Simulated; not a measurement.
**EuN (rocksalt structure)**

Computed with an electronic-structure code (plane waves, PAW, 420 eV cutoff): PBE+U (U_eff = 6 eV on Eu 4f), scalar-relativistic, collinear spin, 10×10×10 k-mesh, Gaussian smearing of 0.05 eV. The datasets are the program's generated set soft_2.

```cif
data_structure
_symmetry_space_group_name_H-M 'Fm-3m'
_symmetry_Int_Tables_number 225
_cell_length_a 5.0315
_cell_length_b 5.0315
_cell_length_c 5.0315
_cell_angle_alpha 90.000
_cell_angle_beta 90.000
_cell_angle_gamma 90.000
_cell_volume 127.38
loop_
_atom_site_label
_atom_site_type_symbol
_atom_site_symmetry_multiplicity
_atom_site_Wyckoff_symbol
_atom_site_fract_x
_atom_site_fract_y
_atom_site_fract_z
_atom_site_occupancy
Eu1 Eu 4 b 0.50000 0.00000 0.00000 1
N1 N 4 a 0.00000 0.00000 0.00000 1
```

The start was a prototype's sites filled with these elements; the Crystallography Open Database holds the compound in this structure.

Magnetic state: ferromagnetic, site spin moments Eu 5.96; N -0.17 μB.

**Question.** Which orbitals carry the states at the Fermi level, and how many states are there?

**Answer.** Within 0.1 eV of it: N 2p 59 %, Eu 5d 24 %, Eu 4f 16 % (shares among the projected shells). The density of states at the Fermi level is about 0.083 states/eV per cell, averaged over 0.3 eV.

Density of states (tetrahedra, averaged over 0.5 eV; states/eV per cell of 2 atoms; energy in eV from the Fermi level):

```
E (eV)   DOS
 -5.60  10.4
 -5.10   0.6
 -4.60   0.0
 -4.10   0.0
 -3.60   0.3
 -3.10   1.1
 -2.60   1.3
 -2.10   2.5
 -1.60   3.3
 -1.10   2.6
 -0.60   0.8
 -0.10   0.1
  0.40   1.9
  0.90   0.3
  1.40   0.3
  1.90   0.4
  2.40   0.6
  2.90   0.9
  3.40   1.0
  3.90   2.4
  4.40   1.8
  4.90   9.4
```

Formal charges Eu³⁺, N³⁻ leave Eu³⁺ with an open 4f⁶ shell. The run still finds no gap: within 0.1 eV of the Fermi level the projected states are 59 % N 2p, 24 % Eu 5d, 16 % Eu 4f.

Open d and f shells can converge to several self-consistent states; this is the one that the run reached. Spin–orbit coupling, which matters for such heavy elements, is left out. The order of the orbitals lowers the symmetry, along an axis that is one of several equivalent ones. Site moments are of spin, integrated over atomic spheres. For an f⁶ shell, the formal count of Eu here, Hund's rules give L = S = 3 and J = 0, a non-magnetic ion. Spin-polarised DFT, with or without U, favours a large spin moment instead, a known failure, so moments and magnetic energies here aren't predictions.

A run of the calculation behind this (2 atoms in its input, 2 SCF iterations) took 23 s on 2 threads of Arm Neoverse V1, with a peak memory of 0.64 GiB. The command was `dft run input.yaml --threads 2 --pin off --max-ram 2662MiB --backend cpu --events-out ev --progress --plain --runs-dir out`. The host was shared with other jobs. The program was a development build.
